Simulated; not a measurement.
## 4 guesses for Zr₃SeS₂ and where they end

Level of theory: DFT PBE, scalar-relativistic, plane waves, PAW. All cells share a 420 eV cutoff and Γ-centred k meshes spaced at most about 0.3 Å⁻¹ (about 0.25 or finer for metals, 2π included). No spin polarisation in the final relaxations.

Each guess was relaxed in cell and atoms at zero pressure, within the symmetry of its start. All energies are static (0 K, no zero-point motion). Coordination counts S or Se atoms around Zr (for each partner element, those within 1.25 times its shortest distance or 1.15 times the sum of covalent radii, where it is the nearest in units of that sum or under 1.3; a plus sign parts groups by distance over the sum of covalent radii; a slash parts the counts of unlike sites).

```json
{"guess": "1", "made from": "random cell", "start group": "Cmmm", "V start (Å³/atom)": "22.3", "end group": "Cmmm", "V end (Å³/atom)": "22.7", "coordination at the end": "Zr 2+2/4+4", "gap on mesh (eV)": "0", "E over the lowest end (meV/atom)": "672"}
{"guess": "2", "made from": "LaAl3Pd2 type", "start group": "P6/mmm", "V start (Å³/atom)": "21.8", "end group": "P6/mmm", "V end (Å³/atom)": "21.1", "coordination at the end": "Zr 4+4", "gap on mesh (eV)": "0", "E over the lowest end (meV/atom)": "500"}
{"guess": "3", "made from": "Lu2Ga3Cu type", "start group": "P3m1", "V start (Å³/atom)": "20.2", "end group": "P-6m2", "V end (Å³/atom)": "18.6", "coordination at the end": "Zr 6", "gap on mesh (eV)": "0", "E over the lowest end (meV/atom)": "0"}
{"guess": "4", "made from": "Mg3HgAu2 type", "start group": "P4/mmm", "V start (Å³/atom)": "19.7", "end group": "?", "V end (Å³/atom)": "?", "coordination at the end": "?", "gap on mesh (eV)": "?", "E over the lowest end (meV/atom)": "?"}
```

Guess 4 as it starts:

```yaml
crystal:
  lattice:
    - [3.37719, 0.00000, 0.00000]
    - [0.00000, 3.37719, 0.00000]
    - [0.00000, 0.00000, 10.35121]
  atoms:
    - { symbol: Zr, position: [0.50000, 0.50000, 0.18173] }
    - { symbol: Zr, position: [0.50000, 0.50000, 0.50000] }
    - { symbol: Zr, position: [0.50000, 0.50000, 0.81827] }
    - { symbol: Se, position: [0.00000, 0.00000, 0.00000] }
    - { symbol: S, position: [0.00000, 0.00000, 0.33928] }
    - { symbol: S, position: [0.00000, 0.00000, 0.66072] }
```

Task: Predict the end of this guess and its energy over the lowest end.

Result: It ends in Se and S ordered on caesium chloride sites, space group P4/mmm (No. 123), with a = 3.270 Å, c = 9.818 Å, 17.5 Å³/atom and no gap. It lies 103 meV/atom over the lowest end, above guess 3 and below guess 2. Counting S or Se atoms around Zr, this end has Zr 8 and the lowest (guess 3) has Zr 6.

```yaml
crystal:
  lattice:
    - [3.26953, 0.00000, 0.00000]
    - [0.00000, 3.26953, 0.00000]
    - [0.00000, 0.00000, 9.81772]
  atoms:
    - { symbol: Zr, position: [0.50000, 0.50000, 0.17310] }
    - { symbol: Zr, position: [0.50000, 0.50000, 0.50000] }
    - { symbol: Zr, position: [0.50000, 0.50000, 0.82690] }
    - { symbol: Se, position: [0.00000, 0.00000, 0.00000] }
    - { symbol: S, position: [0.00000, 0.00000, 0.33616] }
    - { symbol: S, position: [0.00000, 0.00000, 0.66384] }
```

Energies over the elements count from the elements' standard structures at the same level, with no fitted energy shifts.

Task: Is the lowest end bound against the elements?

Result: Yes: its formation energy is −1.37 eV/atom. A negative formation energy is needed for stability but isn't enough: competing phases decide.

The reference forms of S and Se are held partly by dispersion forces, which this level lacks. With atoms moved at random, P-6m2 came back. Other cells relaxed within their symmetry can be saddle points. A lower structure may well exist outside this small set. Some types were kept out of the candidates beforehand, so the set may lack a known form.

Cost: 4 of the runs behind this (PBE cell relaxation; inputs of 6 atoms) needed 52 s to 2.8 min of wall time each, on one thread of Arm Neoverse V2. Launch command: `dft run input.yaml --threads 1 --pin off --max-ram 2560MiB --backend cpu --events-out ev --progress --plain --runs-dir out`. The hosts were shared, so the times are rough. The program was a development build.
